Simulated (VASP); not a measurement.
# YN (I4mm) in VASP: notebook

One crystal, YN, is run at these levels: PBE; tasks: single point, relaxation of cell and atoms.

Program: VASP 6.6.1. These are calculated values, not measurements. Logs are shortened: lines on timing, memory, paths and dates and some standing lists are left out, and cuts for length are marked.

### Step 1. Starting point

Symmetry: Fm-3m, No. 225, cubic system. Conventional cell: a = 4.906 Å, b = 4.906 Å, c = 4.906 Å, α = 90.00°, β = 90.00°, γ = 90.00°. Around Y (site symmetry m-3m) lie 6 N at 2.45 Å. N (site symmetry m-3m) has 6 Y at 2.45 Å as nearest neighbours.

The cell was built by a generator and needn't be a form met in nature.

### Step 2. Single point, PBE

Contents of INCAR:

```
PREC = Accurate ; ENCUT = 520
EDIFF = 1E-7 ; ISMEAR = 0
SIGMA = 0.1 ; LREAL = F
LASPH = T ; NELM = 100
ALGO = Normal ; ISIF = 2
LWAVE = F ; LCHARG = F
GGA = PE ; NBANDS = 15
```

Contents of KPOINTS:

```
regular mesh
0
Gamma
  8 8 8
```

Contents of POSCAR:

```
YN
1.0
   -1.7344392470      1.7344392470      2.4526583165
    1.7344392470     -1.7344392470      2.4526583165
    1.7344392470      1.7344392470     -2.4526583165
Y N
1 1
Direct
    0.9999094079      0.9999094079      0.0000000000
    0.5000905921      0.5000905921      0.0000000000
```

Potentials or basis: VASP PAW PBE potentials, release 64 (Y_sv, N).

Run with:

```sh
$ cat potpaw_PBE.64/Y_sv/POTCAR potpaw_PBE.64/N/POTCAR > POTCAR
$ mpirun -np 1 vasp_std > vasp.out
```

OUTCAR:

```text
PREC = Accurate
   ENCUT = 520
   EDIFF = 1E-7
   ISMEAR = 0
   LREAL = F
   LASPH = T
   NELM = 100
   ISIF = 2
   GGA = PE

 ion  position               nearest neighbor table
   1  1.000  1.000  0.000-   2 2.45   2 2.45   2 2.45   2 2.45   2 2.45   2 2.45
   2  0.500  0.500  0.000-   1 2.45   1 2.45   1 2.45   1 2.45   1 2.45   1 2.45

  LATTYP: Found a body centered tetragonal cell.
 ALAT       =     3.4688784940
 C/A-ratio  =     1.4140929529

  Lattice vectors:

 A1 = (  -1.7344392470,   1.7344392470,   2.4526583165)
 A2 = (   1.7344392470,  -1.7344392470,   2.4526583165)
 A3 = (   1.7344392470,   1.7344392470,  -2.4526583165)

Analysis of symmetry for initial positions (statically):
=====================================================================
 Subroutine PRICEL returns:
 Original cell was already a primitive cell.

 Routine SETGRP: Setting up the symmetry group for a
 body centered tetragonal supercell.

 Subroutine GETGRP returns: Found  8 space group operations
 (whereof  8 operations were pure point group operations)
 out of a pool of 16 trial point group operations.

The static configuration has the point symmetry C_4v.

Analysis of symmetry for dynamics (positions and initial velocities):
=====================================================================
 Subroutine PRICEL returns:
 Original cell was already a primitive cell.

 Routine SETGRP: Setting up the symmetry group for a
 body centered tetragonal supercell.

 Subroutine GETGRP returns: Found  8 space group operations
 (whereof  8 operations were pure point group operations)
 out of a pool of 16 trial point group operations.

The dynamic configuration has the point symmetry C_4v.

 Subroutine INISYM returns: Found  8 space group operations
 (whereof  8 operations are pure point group operations),
 and found     1 'primitive' translations

----------------------------------------------------------------------------------------

                                     Primitive cell

  volume of cell :      29.5131

  direct lattice vectors                    reciprocal lattice vectors
    -1.734439247  1.734439247  2.452658316     0.000000000  0.288277610  0.203860439
     1.734439247 -1.734439247  2.452658316     0.288277610  0.000000000  0.203860439
     1.734439247  1.734439247 -2.452658316     0.288277610  0.288277610  0.000000000

  length of vectors
     3.468730578  3.468730578  3.468730578     0.353076562  0.353076562  0.407686105

[... 92 lines left out ...]
   NUPDOWN=      -1.0000    fix difference up-down
   EMIN   =  10.00;   EMAX   =-10.00  energy-range for DOS
   EFERMI =   0.00;   METHOD = LEGACY
   ISMEAR =     0;   SIGMA  =   0.10  broadening in eV -4-tet -1-fermi 0-gaus
   EFERMI_NEDOS =   21; number of points for ismear=-14 and -15
   IALGO  =     38    algorithm
   IMIX   =      4    mixing-type and parameters
     AMIX     =   0.40;   BMIX     =  1.00
     AMIX_MAG =   1.60;   BMIX_MAG =  1.00
  volume/ion in A,a.u.               =      14.76        99.58
  Fermi-wavevector in a.u.,A,eV,Ry     =   1.334883  2.522562 24.244380  1.781912
  Thomas-Fermi vector in A             =   2.463630
   LORBIT       =      0    0 simple, 1 ext, 2 COOP (PROOUT), +10 PAW based schemes
   GGA     = PE    functional components
   LHFCALC =     F    Hartree Fock is set to
   AEXX    =    0.0000 exact exchange contribution
   IVDW    =     0    specifies the selected vdW correction
   LEPSILON=     F    determine dielectric tensor
   LRPA    =     F    only Hartree local field effects (RPA)
 non-spin polarized calculation
 Gauss-broadening in eV      SIGMA  =   0.10
  energy-cutoff  :      520.00
  volume of cell :       29.51
 maximum number of plane-waves:       821
 NGX is ok and might be reduce to    28
   NGX = 13   NGY = 13   NGZ = 13

 number of electron      16.0000001 magnetization

 Free energy of the ion-electron system (eV)
  ---------------------------------------------------
  ext. energy  EPLUGINS =         0.00000000
  ---------------------------------------------------
  free energy    TOTEN  =       -18.22727658 eV

  energy without entropy =      -18.22704276  energy(sigma->0) =      -18.22715967

 E-fermi :   4.1964     XC(G=0): -11.1968

 val. band max:        4.0947001399   @ k =   0.0000   0.0000   0.0000
 cond. band min:       4.2981777672   @ k =   0.5000   0.5000   0.5000
 fundamental gap:      0.2034776273
 Fermi energy:         4.1964137067

 k-point     1 :       0.0000    0.0000    0.0000
  band No.  band energies     occupation
      1     -36.7839      2.00000
      2     -16.4354      2.00000
      3     -16.4354      2.00000
      4     -16.4353      2.00000
      5      -8.7935      2.00000
      6       4.0943      1.85113
      7       4.0943      1.85113
      8       4.0947      1.84969
      9       7.2169      0.00000
     10       7.2169      0.00000
     11       7.2176      0.00000
     12       8.1534      0.00000
     13       9.1704      0.00000
     14       9.1715      0.00000
[... 401 lines left out ...]
      2     -17.3305      2.00000
      3     -16.7678      2.00000
      4     -16.6051      2.00000
      5      -7.4883      2.00000
      6       0.9149      2.00000
      7       2.2464      2.00000
      8       2.2533      2.00000
      9       8.5668      0.00000
     10       8.8839      0.00000
     11      10.9003      0.00000
     12      12.0706      0.00000
     13      13.5894      0.00000
     14      14.8843      0.00000
     15      16.5497      0.00000

 [... further k-points ...]

------------------------ aborting loop because EDIFF is reached ----------------------------------------

  FORCE on cell =-STRESS in cart. coord.  units (eV):
  Direction    XX          YY          ZZ          XY          YZ          ZX
  --------------------------------------------------------------------------------------
  -------------------------------------------------------------------------------------
  Total       -0.0188334     -0.0188334     -0.0151727      0.0000000      0.0000000      0.0000000
  in kB       -1.0224052     -1.0224052     -0.8236775      0.0000000      0.0000000      0.0000000
  external PRESSURE =      -0.9561626 kB  Pullay stress =       0.0000000 kB

 VOLUME and BASIS-vectors are now :
 -----------------------------------------------------------------------------
  energy-cutoff  :      520.00
  volume of cell :       29.51
      direct lattice vectors                 reciprocal lattice vectors
    -1.734439247  1.734439247  2.452658316     0.000000000  0.288277610  0.203860439
     1.734439247 -1.734439247  2.452658316     0.288277610  0.000000000  0.203860439
     1.734439247  1.734439247 -2.452658316     0.288277610  0.288277610  0.000000000

 POSITION                                       TOTAL-FORCE (eV/Angst)
 -----------------------------------------------------------------------------------
      0.00000      0.00000      4.90487        -0.000000     -0.000000      0.000818
      0.00000      0.00000      2.45310         0.000000      0.000000     -0.000818
 -----------------------------------------------------------------------------------
    total drift:                                0.000000      0.000000      0.000004

  FREE ENERGIE OF THE ION-ELECTRON SYSTEM (eV)
  ---------------------------------------------------
  free  energy   TOTEN  =       -18.2272765828 eV

  energy  without entropy=      -18.2270427590  energy(sigma->0) =      -18.22715967
```

OSZICAR:

```text
N       E                     dE             d eps       ncg     rms          rms(c)
DAV:   1     0.520027450178E+02    0.52003E+02   -0.83475E+03  1778   0.107E+03
DAV:   2    -0.190463681463E+02   -0.71049E+02   -0.64527E+02  2461   0.229E+02
DAV:   3    -0.218850772806E+02   -0.28387E+01   -0.28198E+01  2238   0.392E+01
DAV:   4    -0.219301798194E+02   -0.45103E-01   -0.45095E-01  2107   0.470E+00
DAV:   5    -0.219308549866E+02   -0.67517E-03   -0.67516E-03  2156   0.495E-01    0.303E+01
DAV:   6    -0.184995024661E+02    0.34314E+01   -0.89065E+00  1952   0.245E+01    0.327E+01
DAV:   7    -0.182573474441E+02    0.24216E+00   -0.55642E-01  2177   0.650E+00    0.235E+01
DAV:   8    -0.182556004854E+02    0.17470E-02   -0.26438E-01  2601   0.459E+00    0.992E+00
DAV:   9    -0.182268819961E+02    0.28718E-01   -0.43202E-02  2364   0.213E+00    0.171E+00
DAV:  10    -0.182272626346E+02   -0.38064E-03   -0.48175E-03  1938   0.615E-01    0.445E-01
DAV:  11    -0.182272849980E+02   -0.22363E-04   -0.28388E-04  2220   0.146E-01    0.292E-01
DAV:  12    -0.182272754583E+02    0.95397E-05   -0.20992E-05  2190   0.408E-02    0.777E-02
DAV:  13    -0.182272765005E+02   -0.10422E-05   -0.20770E-06  1938   0.142E-02    0.619E-03
DAV:  14    -0.182272765828E+02   -0.82300E-07   -0.21509E-07  2146   0.378E-03
   1 F= -.18227277E+02 E0= -.18227160E+02  d E =-.233824E-03
```

stdout:

```text
POSCAR found type information on POSCAR Y N
 POSCAR found :  2 types and       2 ions
 scaLAPACK will be used
 LDA part: xc-table for (Slater+PW92), standard interpolation
 POSCAR, INCAR and KPOINTS ok, starting setup
 FFT: planning ... GRIDC
 FFT: planning ... GRID_SOFT
 FFT: planning ... GRID
 WAVECAR not read
 entering main loop
```

Wall time 26 s (1 thread of Intel Xeon Platinum 8488C (Sapphire Rapids), shared host); peak memory 0.19 GiB.

What came out:

- Free energy: -18.2273 eV
- Pressure: -0.1 GPa
- Band gap on the k mesh: 0.20 eV, indirect (least direct gap 0.60 eV)

### Step 3. Relaxation of cell and atoms, PBE

This run uses another cell than the first one, of 14.49 Å³/atom, 0.982 times its volume.

Contents of INCAR:

```
PREC     = Accurate       # precision mode
ENCUT    = 600            # plane-wave cutoff, eV
EDIFF    = 1E-6           # SCF threshold, eV
ISMEAR   = 0              # smearing method
SIGMA    = 0.1            # smearing width, eV
LREAL    = F              # projectors in reciprocal space
LASPH    = T              # aspherical terms in the spheres
NELM     = 100            # most SCF steps
ALGO     = Fast           # electronic algorithm
ISIF     = 3              # what is computed and relaxed
LWAVE    = F              # write WAVECAR
LCHARG   = F              # write CHGCAR
GGA      = PE             # functional
IBRION   = 2              # ionic algorithm
NSW      = 90             # ionic steps
EDIFFG   = -0.04          # ionic threshold
```

Contents of KPOINTS:

```
Automatic mesh
0
Gamma
  8 8 8
```

Contents of POSCAR:

```
YN
1.0
   -1.7450137700      1.7450137700      2.3798555200
    1.7450137700     -1.7450137700      2.3798555200
    1.7450137700      1.7450137700     -2.3798555200
Y N
1 1
Direct
    0.9323354500      0.9323354500      0.0000000000
    0.5676645500      0.5676645500      0.0000000000
```

Potentials or basis: VASP PAW PBE potentials, release 64 (Y_sv, N).

Run with:

```sh
$ cat potpaw_PBE.64/Y_sv/POTCAR potpaw_PBE.64/N/POTCAR > POTCAR
$ mpirun -np 1 vasp_std > vasp.out
```

Run time: 7.3 min. Hardware: 1 thread of Intel Xeon Platinum 8488C (Sapphire Rapids), shared host; peak memory 0.22 GiB.

It converged, with:

* Free energy: -18.2279 eV
* Relaxed volume: 14.73 Å³/atom
* Relaxed cell: a = 3.467 Å, b = 3.467 Å, c = 3.467 Å, α = 120.04°, β = 120.04°, γ = 89.92°
* Space group after relaxing (to 0.05 Å): I4mm (No. 107)
* Energy gained by relaxing: 1232.3 meV/atom
* Ionic steps: 21
* Pressure after relaxing: 0.1 GPa
* Largest force after relaxing: 0.032 eV/Å
* Band gap on the k mesh: 0.21 eV, indirect (least direct gap 0.60 eV)

Forces on the atoms (eV/Å):
```
Y    0.000  0.000 -0.032
N    0.000  0.000  0.032
```

Stress tensor (GPa, compression positive):
```
0.17 0.00 0.00
0.00 0.17 0.00
0.00 0.00 0.08
```

The path:
```tsv
step	energy change (eV)	largest force (eV/Å)	pressure (GPa)	volume (Å³)
1	0.0000	11.9071	41.50	28.99
2	-0.4909	0.9194	-23.74	44.96
3	-1.1424	0.2229	-20.99	41.89
4	-1.3930	0.0513	-19.44	40.21
5	-2.0349	0.0222	-14.74	34.75
6	-2.3632	0.0567	-9.11	31.86
7	-2.3487	1.0841	-1.24	30.42
8	-2.3874	0.3107	-6.82	31.31
9	-2.3886	0.4323	-5.79	31.12
10	-2.3887	0.4033	-6.04	31.16
11	-2.4219	0.3354	3.62	29.11
12	-2.4264	0.3583	0.90	29.61
13	-2.4376	0.2539	0.52	29.60
14	-2.4570	0.0508	-0.15	29.56
15	-2.4517	0.2877	0.49	29.48
16	-2.4614	0.0109	-0.23	29.54
17	-2.4640	0.0137	-0.18	29.52
18	-2.4640	0.0320	-0.13	29.51
19	-2.4641	0.0229	-0.16	29.52
20	-2.4640	0.0423	0.47	29.40
21	-2.4646	0.0319	0.14	29.46
```

Final structure:
```
Y N
1.0
    -1.73257    1.73257    2.45348
     1.73257   -1.73257    2.45348
     1.73257    1.73257   -2.45348
Y N
1 1
Direct
  0.00316 0.00316 0.00000
  0.49684 0.49684 0.00000
```

Levels at points of the mesh, in eV from the valence-band top:
| k point | band 4 | band 5 | band 6 | band 7 | band 8 | band 9 | band 10 | band 11 | band 12 |
| --- | --- | --- | --- | --- | --- | --- | --- | --- | --- |
| (0.00, 0.00, 0.00) | -20.51 | -12.89 | 0.00 | 0.00 | 0.00 | 3.12 | 3.15 | 3.15 | 4.08 |
| (0.50, 0.00, 0.00) | -20.59 | -11.16 | -4.05 | -2.22 | -2.22 | 5.66 | 6.32 | 6.33 | 6.69 |
| (0.50, 0.50, 0.00) | -20.83 | -12.45 | -1.51 | -0.43 | -0.39 | 0.26 | 6.80 | 7.14 | 7.84 |
| (0.50, 0.50, 0.50) | -20.83 | -12.45 | -1.51 | -0.39 | -0.39 | 0.21 | 6.80 | 7.13 | 7.84 |
